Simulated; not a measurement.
**Which arrangement of a defect in cubic perovskite LaGaO3 is lowest?**

Calculated with an electronic-structure code (density functional theory, PAW, plane waves); no spin–orbit coupling unless a column names it. Supercell La8ScGa7O23, charge −1, a = 7.729 Å, b = 7.729 Å, c = 7.729 Å, α = 90.00°, β = 90.00°, γ = 90.00°, the single k point (¼, ¼, ¼). All starts hold the same atoms, so total energies compare directly. Each was relaxed with PBEsol in a fixed cell; other functionals are single points on PBEsol atoms.

Starts (places in fractions of the cell):
- start 1: Sc started on a Ga site and an O vacancy, 1.93 Å apart at the start at (0.250, 0.250, 0.250; 0.250, 0.250, 0.000)
- start 2: Sc started on a Ga site and an O vacancy, 4.32 Å apart at the start at (0.250, 0.250, 0.250; 0.250, 0.750, 0.000)

Which start is likely to end lowest, and by about how much?

PBEsol: start 2, by 0.20 eV over the next; HSE06: start 2, by 0.11 eV over the next.

```csv
start,PBEsol energy above the lowest (eV),HSE06 energy above the lowest (eV),"moment (μB, PBEsol)",nearest atoms at the end (Å)
start 1,0.20,0.11,1.0,"O 2.04, O 2.04, O 2.04, O 2.05"
start 2,0.00,0.00,1.0,"O 2.01, O 2.02, O 2.03, O 2.04"
```

The functionals agree on the lowest. By HSE06 the Boltzmann weight of the second against the lowest is about 0.3 at 1000 K, before site counts and vibrations.

Nearest atoms count from the first placed atom, else from the first vacant site. Each end is a point of small forces, not tested as a minimum, and a lower structure may exist that no start reached. The ideal cubic host may itself distort, and open points of one kind can be equal by symmetry.

Wall-clock times with 39 atoms in the input: PBEsol relaxation (2 runs), 57 s to 1.7 min each; HSE06 single point (2 runs), 2.1 to 3 min each. They ran on 8 threads of Intel Xeon 6975P-C or Intel Xeon Platinum 8488C. Launch command: `dft run in.yaml --threads 8 --pin off --max-ram 13300MiB --runs-dir r --events-out ev --progress --plain`. The times give a sense of scale, and aren't a controlled comparison. The machines were shared, and the program was a development build.
